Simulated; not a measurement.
Structures of Sn$_{3}$C: which is lowest?

Plane-wave DFT with scalar-relativistic PAW potentials, cutoff 420 eV, Γ-centred meshes chosen by cell and gap, Gaussian smearing with energies taken to zero width. Every cell was relaxed (cell and atoms) in a run of its own, within the symmetry of its start. Functional: PBE.

Relaxed structures (starts from databases or built by putting these elements on another compound's sites):
A. P6/mmm, 4 atoms in the computed cell, a = 5.162 Å, c = 4.428 Å; sites (symmetry × multiplicity) Sn -6m2 × 2 + 6/mmm × 1, C 6/mmm × 1; start: built
B. Pm-3m, 4 atoms in the computed cell, a = 4.833 Å; sites (symmetry × multiplicity) Sn 4/mm.m × 3, C m-3m × 1; start: built
C. Fm-3m, 4 atoms in the computed cell, a = 7.066 Å; sites (symmetry × multiplicity) Sn -43m × 8 + m-3m × 4, C m-3m × 4; start: built

Q: Rank them by energy. Could pressure change the order?

A:
| structure | group | E − E(lowest) (meV/atom) | V (Å³/atom) | gap on mesh (eV) |
| --- | --- | --- | --- | --- |
| B | Pm-3m | 0.0 | 28.21 | 0.00 |
| A | P6/mmm | 61 | 25.54 | 0.00 |
| C | Fm-3m | 203 | 22.05 | 0.00 |

B is lowest, 61 meV/atom under A. A is denser by 2.67 Å³/atom, so pressure favours it: ΔE/ΔV, with ΔE in eV and 1 eV/Å³ = 160.2 GPa, gives about 3.6 GPa for equal enthalpy if both cells were rigid, a rough figure since the two compress differently. Other structures may lie lower than all of these, and vibrations aren't counted.

Run times: 3 timed runs behind this (PBE cell relaxation; inputs of 4 atoms) needed 23 to 64 s of wall time each, on one thread of Intel Xeon 6975P-C (Granite Rapids). Launch command: `dft run input.yaml --threads 1 --pin off --max-ram 2560MiB --backend cpu --events-out ev --progress --plain --runs-dir out`. The hosts were shared, so the times are rough. The program was a development build.
